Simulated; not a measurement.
## Pressure coefficients of FeP

```
Fe P
1.0
     0.00000    2.34567    2.34567
     2.34567    0.00000    2.34567
     2.34567    2.34567    0.00000
Fe P
1 1
Direct
  0.00000 0.00000 0.00000
  0.50000 0.50000 0.50000
```

The cell was built from the rocksalt type and relaxed in the same program, and has space group Fm-3m; it needn't be a known or the stable phase.

Other magnetic orders may lie lower; this is the state that the run reached.

Method: DFT, PBE, all-electron LAPW, scalar-relativistic.

The runs use a Γ-centred 13×13×13 k mesh, Fermi–Dirac smearing of 0.05 eV, basis error target 1 meV/atom, spin-polarised from start moments Fe1 3 μB.

The cell is scaled evenly with fractional coordinates held.

```json
{"V/V(cell)": "0.9750", "P (GPa)": "3.47", "cell moment (μB)": "1.687"}
{"V/V(cell)": "1.0000", "P (GPa)": "0.06", "cell moment (μB)": "1.788"}
{"V/V(cell)": "1.0250", "P (GPa)": "-1.84", "cell moment (μB)": "1.999"}
{"V/V(cell)": "1.0500", "P (GPa)": "-3.88", "cell moment (μB)": "2.155"}
```

**Question.** From the rows at 0.9750 and 1.0250, what is the bulk modulus at the cell's volume?

**Answer.** B = −ΔP/Δln V = −[(-1.84) − (3.47)]/0.05001 = 106.2 GPa.

In a magnetic metal the moment, and with it the modulus, depend on the k mesh by some per cent, and the slopes vary along the table.

**Question.** How does the moment scale with volume?

**Answer.** dln M/dln V = ln(1.999/1.687)/0.05001 = 3.4: expansion raises it.

**Question.** Predict the row at V/V(cell) = 0.9500. How far is a linear estimate of P off?

**Answer.** P = 4.78 GPa, moment 1.271 μB. The linear estimate P(cell) − B ln(V/V(cell)) = 5.51 GPa misses by -0.73 GPa.

Timing: 5 timed runs behind this (inputs of 2 atoms) took 34 to 50 s of wall time each (median 36 s), on one thread (processor not recorded). The program was a development build.
